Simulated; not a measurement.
# ThSi2: the cost of one run

Method: DFT LDA, scalar-relativistic, plane waves, PAW.

15 further runs of the same task are left out: 15 set aside as unsound or not needed.

## 1. The system as given

Symmetry: P6/mmm, No. 191, hexagonal system. The conventional cell has a = 4.124 Å, b = 4.124 Å, c = 4.150 Å, α = 90.00°, β = 90.00°, γ = 120.00°. Th (site symmetry 6/mmm) is surrounded by 12 Si at 3.16 Å. Around Si (site symmetry -6m2) lie 3 Si at 2.38 Å and 6 Th at 3.16 Å.

Structure file:

```xyz
3
Lattice="4.1243 0.0000 0.0000 -2.0621 3.5717 0.0000 0.0000 0.0000 4.1495" Properties=species:S:1:pos:R:3 pbc="T T T"
Th    0.0000    0.0000    0.0000
Si    0.0000    2.3811    2.0748
Si    2.0621    1.1906    2.0748
```

At PBE, an earlier run found 0.37 GPa for this cell of 20.375 Å³/atom (8×8×6 mesh), metallic.

## 2. At the given cell

input.yaml

```yaml
crystal:
  lattice:
    - [4.1242634315, 0.0, 0.0]
    - [-2.0621317158, 3.5717169035, 0.0]
    - [0.0, 0.0, 4.1495172759]
  atoms:
    - { symbol: Th, position: [0.0, 0.0, 0.0] }
    - { symbol: Si, position: [0.3333333333, 0.6666666667, 0.5] }
    - { symbol: Si, position: [0.6666666667, 0.3333333333, 0.5] }
basis:
  ecutwfc: 420
  ecutrho_ratio: 4
kpoints:
  mp_grid: { grid: [8, 8, 6] }
hamiltonian:
  xc: lda
scf:
  occupations: { method: gaussian, width: 0.05 }
output:
  forces: true
  stress: true
  eigenvalues: true
relax:
  f_tol: 0.02
  max_steps: 40
  cell: { stress_tol: 0.2, fix: [volume] }
```

On the command line:

```sh
$ dft run input.yaml --threads 4 --pin off --max-ram 6144MiB --backend cpu --events-out ev --progress --plain --runs-dir out
```

**Question.** How long does this run take on 4 threads of Arm Neoverse V1, shared host, and how much memory does it need?

About 1.8 s, with a peak of 0.38 GiB.
